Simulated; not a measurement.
Two free-standing sheets computed with an electronic-structure code: PdTe2 (1T monolayer, relaxed with r2SCAN, a = 3.988 Å); Sb (buckled honeycomb monolayer, relaxed with r2SCAN, a = 4.105 Å). These are one-electron levels of isolated sheets against the vacuum level; interface dipoles and quasiparticle corrections are left out. The cells were built from prototypes, so some may not be known phases; spin polarisation is off.

```
 level  PdTe2 valence top (eV)  PdTe2 conduction bottom (eV)  Sb valence top (eV)  Sb conduction bottom (eV)
r2SCAN                   -4.77                         -4.44                -5.15                      -3.55
 HSE06                   -4.85                         -4.36                -5.28                      -3.43
  PBE0                   -5.14                         -4.13                -5.59                      -3.13
```

Work out the band offsets of the pair with HSE06.
Valence offset: -4.85 − (-5.28) = 0.43 eV, with PdTe2 on top. Conduction offset: |-4.36 − (-3.43)| = 0.93 eV, with PdTe2 lower.

Which type of alignment is that, and where do carriers collect?
Type I: both edges of PdTe2 lie inside the gap of Sb, so electrons and holes collect in PdTe2. All levels in the table give this type.

What is the lattice mismatch?
(4.105 − 3.988)/3.988 = +2.9 %, so a stack forms a moiré pattern or strains both layers.

Do the edges of Sb straddle the water redox levels at pH 0, −4.44 and −5.67 eV?
The conduction bottom, -3.43 eV, lies 1.01 eV above H⁺/H₂, and the valence top, -5.28 eV, 0.39 eV above O₂/H₂O: no.

No spin-orbit coupling is included; it can move band edges with weight on the heavy atoms by tenths of an eV.

Where an edge lies off the special points, it is a point of the mesh or the k point where a search put PBE's edge or least direct gap, reused for the other functionals, whose own edges may lie a little apart.

The meshes of the hybrids are coarse, so their gaps aren't converged to the digits shown.

For some runs the program warns that the potential is rough where the density is thin, which bears on empty states near the vacuum.

Wall times with 2 to 3 atoms in the input: PBE band structure (2 runs), 6.5 to 9.5 s each on 2 threads; r2SCAN single point (2 runs), 14 to 19 s each on 2 threads; r2SCAN relaxation (2 runs), 12 to 49 s each on one NVIDIA H100 GPU, with 2 threads; PBE relaxation (2 runs), 10 to 51 s each on one NVIDIA H100 GPU, with 2 threads; PBE0 single point (2 runs), 34 to 77 s each on one NVIDIA H100 GPU, with 2 threads; HSE06 single point (2 runs), 44 to 68 s each on one NVIDIA H100 GPU, with 2 threads. They ran on 2 threads of AMD EPYC 7R13 (Zen 3), plus one NVIDIA H100 GPU for 8 of the runs. Each time covers all that its run computed. The hosts were shared, and the program was a development build.
